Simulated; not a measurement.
A surface is cut from this relaxed crystal of LaAs:

```
La As
1.0
     0.00000    3.09704    3.09704
     3.09704    0.00000    3.09704
     3.09704    3.09704    0.00000
La As
1 1
Direct
  0.50000 0.50000 0.50000
  0.00000 0.00000 0.00000
```

Miller indices refer to the conventional cell of Fm-3m (No. 225), a = 6.194 Å, b = 6.194 Å, c = 6.194 Å, α = 90.00°, β = 90.00°, γ = 90.00°.

The (111) slab of 6 planes, 8.9 Å thick with 15 Å of vacuum as cut; outer planes As (top) and La (bottom).

The calculation used DFT PBE, scalar-relativistic, plane waves, PAW. Plane waves to 420 eV, a k mesh through Γ of 9×9×1 on the computed 6-atom cell and Gaussian smearing (0.10 eV); no spin polarisation. A dipole correction removes the field between periodic images along c.

The work function is left out: read from the slab's Fermi level and from the bulk's it differs by over 0.3 eV, so the slab is too thin for it. The slab's inner planes relax by over 3 % too, so it holds no bulk-like region.

With the atoms at the bulk's places:

```json
{"Surface energy (mean of both faces)": "2.14 J/m²", "Dipole of the slab along +c, per cell": "-0.25 e·Å"}
```

(1) What changes when all atoms relax?

With no bulk-like middle, the error of these values can't be bounded.

Spin-orbit coupling is left out, which matters for the bands of heavy elements. The rocksalt structure is a prototype's; whether LaAs takes it wasn't checked. The electron density reaches far into the vacuum, where a semilocal potential decays too fast, so work functions are less certain.

## Answers

(1) The energy falls by 0.110 J/m² a face, and the largest move is 0.25 Å.

* Surface energy (mean of both faces): 2.03 J/m²
* Dipole of the slab along +c, per cell: -0.26 e·Å

```tsv
plane (bottom to top)	atoms	spacing to next, bulk (Å)	relaxed (Å)	change (%)
1	La	1.788	1.471	-17.7
2	As	1.788	1.978	+10.6
3	La	1.788	1.577	-11.8
4	As	1.788	1.929	+7.9
5	La	1.788	1.494	-16.4
6	As
```

γ = (E_slab − N·E_bulk)/2A = 4.207 eV / (2 × 16.61 Å²) = 126.6 meV/Å² = 2.03 J/m², with N = 6 atoms. The cut crosses 3 bonds a cell (neighbours within 10 % of the shortest distances), so each costs 1.40 eV on this count. The top two spacings change in opposite senses (-16.4 and +7.9 %). The faces differ by 2.78 eV because the slab carries a dipole: a dipole layer of p per area A shifts the vacuum level by e·p/(ε0·A) = 180.95 V·Å × 0.2553 e·Å / 16.61 Å² = 2.78 eV.

Cut along (111), rocksalt LaAs is a stack of oppositely charged planes, and the relaxation bears the mark of this polarity. Every spacing within a La-As pair, counted from the La face, shrinks, and every spacing between pairs grows. Cations and anions thus shift against each other in the sense that lowers the ionic dipole, while the lost neighbours probably strengthen the back bonds and add to the contraction at both faces.

Yet the total dipole hardly changes, from -0.25 to -0.26 e·Å, and is far smaller than rigid trivalent ions would give. This suggests that electronic charge does most of the compensation, leaving holes in As 4p states at one face and electrons in La 5d states at the other, and that it readjusts as the ions move.

The 2.03 J/m² therefore includes the cost of compensating polarity, so 1.40 eV is not a pure La-As bond energy, nor can the mean be assigned to either termination. Reconstructed or non-stoichiometric faces, a common remedy for such polarity, could lie lower.

Wall times, where recorded: PBE single point (2 runs, 2 to 6 atoms), 3.6 to 11 s each; PBE cell relaxation (2 atoms), 7.3 s; PBE relaxation (6 atoms), 54 s. They ran on 2 threads of Intel Xeon Platinum 8488C (Sapphire Rapids). Launch command: `dft run input.yaml --threads 2 --pin off --max-ram 5632MiB --backend cpu --events-out ev --progress --plain --runs-dir out`. Each time covers all that its run computed. The hosts were shared, and the program was a development build.
